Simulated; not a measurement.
# TiIN: reading a single point

```
N Ti I
1.0
     3.43468    0.00000    0.00000
     0.09388   -4.06318    0.00000
     0.00000    0.00000   19.04945
N Ti I
2 2 2
Direct
  0.00432 0.97263 0.22790
  0.48319 0.45800 0.25391
  0.47015 0.96079 0.27709
  0.99264 0.47608 0.20121
  0.98211 0.94206 0.39496
  0.49354 0.48002 0.09028
```

Method: PBE, with U_eff = 2.59 eV on Ti d (all-electron-ortho-atomic projectors), no spin polarisation; PAW, plane waves to 420 eV, 5×5×1 (shifted by 0.5, 0, 0 steps) mesh, fermi-dirac occupations (width 0.1 eV), atoms fixed.

Describe some of the short contacts.

N–Ti at 1.85 Å: least valence density 1.03 e/Å³ and ELF 0.36 there. I–Ti at 2.72 Å: least valence density 0.35 e/Å³ and ELF 0.27 there. I–N at 3.12 Å: least valence density 0.19 e/Å³ and ELF 0.18 there, a closed-shell (ionic or weak) contact. These are pseudo-fields; inside the PAW spheres they differ from the all-electron ones.

Which orbitals make up the band edges?

Within 0.7 eV of the edges, the states project mainly on I p (80 %) below the gap and on Ti d (86 %) above it.

Metal or insulator? Give the gap.

The gap on the k mesh is 1.13 eV; the mesh may miss the band edges, so the true gap of this level can be smaller.

Which atom feels the largest force, and which way?

The largest is on N1: 2.07 eV/Å, components (-1.34, 0.46, -1.51). It makes 157° with the line to a nearest neighbour, Ti3 at 1.85 Å, pointing away from it.

Origin: a slab in vacuum, so it need not be a known compound. Caveats: the exchange-correlation potential is rough where the density is thin; an odd or shifted mesh can miss the band edges, so this level's true gap may be smaller; no spin-orbit coupling, which can shift this gap by tenths of an eV; atoms or cell far from equilibrium; stress is the mean over slab and vacuum.

Time and hardware: the run behind this (6 atoms in its input) took 23 s of wall time on one thread (processor not recorded). Launch command: `dft run input.yaml --threads 1 --pin off --max-ram 2560MiB --backend cpu --events-out ev --progress --plain --runs-dir out`. The program was a development build.
